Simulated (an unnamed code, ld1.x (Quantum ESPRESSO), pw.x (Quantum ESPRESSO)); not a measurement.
**Equation-of-state test of one TM potential (Pt (Z = 78))**

ld1.x (Quantum ESPRESSO) 7.5 input, shortened:

```
&input
   title='Pt', zed=78., rel=1, dft='PBESOL', iswitch=3,
   config='[Xe] 4f14 5d9 6s1 6p0'
 /
 &inputp
   pseudotype=2, tm=.true., lloc=0,
   nlcc=.false.
 /
3
6P  2  1   0.00   0.00  3.45  3.45  0.0
5D  3  2   9.00   0.00  2.10  2.10  0.0
6S  1  0   1.00   0.00  2.60  2.60  0.0
 &test
   configts(1)='5d9 6s1 6p0'
 /
```

Atomic tests: cutoffs needed: 40 Ry and 55 Ry (the cutoffs (Ry, on a coarse ladder) from which the occupation-weighted sum of valence levels, in a spherical-Bessel basis at the reference potential, stays within 10 and 1 mRy of its value at 400 Ry); ghost test: no extra level below or beside the all-electron valence levels (p, d, s, f tested) (spherical-Bessel basis up to 400 Ry, 20 bohr box); largest excitation error: -673 meV (all-electron minus pseudo) for 5d6 6s0 6p0, out of 7 test configurations.

Crystal test: bcc Pt in pw.x 7.5, no spin, 15³ k-points, Fermi–Dirac smearing 0.01 Ry, cutoffs 70/280 Ry. The reference is all-electron LAPW (unnamed code) with the same functional, mesh and smearing; V0 and B0 come from Birch–Murnaghan fits to the pressures at five volumes. Errors are pseudo minus all-electron; Δ is the rms difference of the E(V) curves that follow from these fits, minima aligned, over ±6 % about the mean V0. Mesh and smearing are coarse, so the numbers serve the comparison and aren't converged zero-temperature values; the lattice is a test structure that the element need not adopt.

```
V (Å³/atom)  P all-electron (GPa)  P pseudo (GPa)
     14.538                 14.14           26.77
     14.920                  5.68           16.96
     15.303                 -1.52            8.56
     15.686                 -7.65            1.38
     16.068                -12.86           -4.76
```

All-electron: a0 = 3.122 Å (V0 = 15.22 Å³/atom), B0 = 273.8 GPa.

Pseudopotential: mean pressure error (GPa): +10.22; a0 (Å): 3.159; a0 error (%): +1.19; B0 error (%): -3.4; Δ (meV/atom): 32.6. The largest radius (3.45 bohr) exceeds half the bond length (2.56 bohr), so the spheres overlap, which is one possible source of error among others. This is a poor potential for the solid.

Problem. At the middle volume, how do free energy and pressure move when the wave cutoff is lowered (ecutrho kept at four times it)?

Solution.

```csv
cutoff (Ry),shift of F (meV/atom),shift of P (GPa)
32,+861.5,-57.52
42,+28.6,-2.73
56,+8.2,-0.05
```

The run at the middle volume (120 k-points, 7 iterations) took about 24 s on one core of a shared host (Intel(R) Xeon(R) Platinum 8259CL CPU @ 2.50GHz, 96 threads, 755 GiB, load 66).
